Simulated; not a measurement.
The numbers come from plane-wave PAW DFT: PBE, no spin polarisation, 420 eV, 4×5×3 (shifted by 0, 0.5, 0 steps) k points, cold occupations (width 0.1534 eV). Nothing was relaxed.

Computed maps in the lattice plane spanned by b (left to right, 3.78 Å, 11 points from zero) and c (bottom to top, 6.96 Å, 21 points from zero), 75° apart, at height 0.340 along a. The fields are smooth PAW ones with compensation charges, not the true ones near nuclei.

Valence density. Digits on a logarithmic scale: 0 up to 0.03 e/Å³, each further digit a factor of 1.6, 9 from 1.3 e/Å³ up:
```
46774577544
66777776555
87777766678
99866555699
99975444699
99995434699
99996445689
99975566778
77765577887
65544578887
64333578888
64222467887
54211346777
53210134566
43210123455
44321112345
55443322345
56665543345
56777754344
56776775434
46762576433
```

ELF. Ten even steps from '0' (0.00) to '9' (0.87):
```
26840068411
24896378422
43488775334
55335543345
76532211356
88642111246
66542124335
45532378743
33321599995
52211699889
73101699789
84100489999
73000168999
42000025776
21000001232
22110001122
23344211122
34688741123
35899984122
36862797211
36710089411
```

Question: The cell is HgPS. Which atoms lie within 0.2 Å of this plane, and where (fractions of b and c)?

Answer: Hg at (0.04, 0.72), P at (0.38, 0.99). The whole cell:
```yaml
crystal:
  lattice:
    - [0.02478, 0.01498, 5.06896]
    - [3.78017, -0.03385, 0.01803]
    - [1.81921, 6.23578, -2.50664]
  atoms:
    - { symbol: Hg, position: [0.60645, 0.92165, 0.24072] }
    - { symbol: Hg, position: [0.34003, 0.03596, 0.72103] }
    - { symbol: P, position: [0.35215, 0.38344, 0.98578] }
    - { symbol: P, position: [0.76606, 0.43754, 0.02478] }
    - { symbol: S, position: [0.22799, 0.76545, 0.45425] }
    - { symbol: S, position: [0.75581, 0.21580, 0.58310] }
```

Origin: a known structure type with other elements, at an estimated volume, so it need not be a known compound. Caveats: many states at the Fermi level without spin polarisation, so a magnetic state may lie lower; the k mesh is coarse if the cell is a metal; atoms or cell far from equilibrium; wide smearing.

Timing: the run behind this (6 atoms in its input) took 75 s of wall time on one thread (processor not recorded). The program was a development build.
